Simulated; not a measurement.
## SiO₂ — ¹⁷O NMR of the central transition

Cell: a computed structure from the Materials Project (it need not be an observed phase) whose atoms were relaxed with PBE, the cell held.

Space group R-3:H (No. 148); a = 12.4918, c = 7.1126 Å, γ = 120.00°.

```
site  Wyckoff  site symmetry       x       y       z
  Si      18f              1  0.5863  0.6878  0.6254
  O7      18f              1  0.9561  0.6036  0.5843
  O8      18f              1  0.4386  0.1972  0.3989
```

One atom of each set is listed; the run and its k-mesh use a cell of 18 atoms with edges of 7.59, 7.59, 7.59 Å.

All values are calculated (DFT, r2SCAN, plane waves and PAW, scalar-relativistic, 500 eV cutoff, Γ-centred 4×4×4 k-points, Fermi–Dirac smearing 0.02 eV), not measured.

¹⁷O has I = 5/2 and Q = -25.58 mb (Pyykkö 2018); at 16.4 T its Larmor frequency is ν₀ = 94.7 MHz. Only the quadrupole interaction is simulated: positions count from each site's isotropic chemical shift, and J coupling is left out, as are shift anisotropy and dipolar coupling, which fast spinning averages.

Task: Give C_Q, η, the quadrupolar product P_Q = |C_Q|(1 + η²/3)^½, the second-order isotropic shift and the breadth of the pattern (fast magic-angle spinning) for each O site.

Result: 

| site | first shell | C_Q (MHz) | η | P_Q (MHz) | δ_QIS (ppm) | breadth (kHz) |
| --- | --- | --- | --- | --- | --- | --- |
| O7 | 2 Si at 1.62–1.63 Å, angle 146° | -5.89 | 0.17 | 5.92 | -23.5 | 4.99 |
| O8 | 2 Si at 1.62–1.63 Å, angle 144° | -5.83 | 0.23 | 5.88 | -23.1 | 4.97 |

δ_QIS = −(ν_Q²/30ν₀²)[I(I+1) − 3/4](1 + η²/3) × 10⁶ ppm with ν_Q = 3|C_Q|/[2I(2I−1)]; it falls as 1/B₀² in ppm, and the breadth as 1/B₀ in kHz.

At O7 and O8 V_zz runs parallel to the line that joins its two neighbours (within 1°) in each case.

The largest force is 0.3 eV/Å, so the atoms aren't at the calculated equilibrium and relaxing them would move these values.

Hardware: 1 thread of Intel Xeon 6975P-C (Granite Rapids) (x86_64; 16 cores open to the job, memory cap 2.5 GiB, no GPU), a shared host with a load of 0.2 a core. Wall time 26 s, CPU time 26 s, peak memory 1.6 GiB.
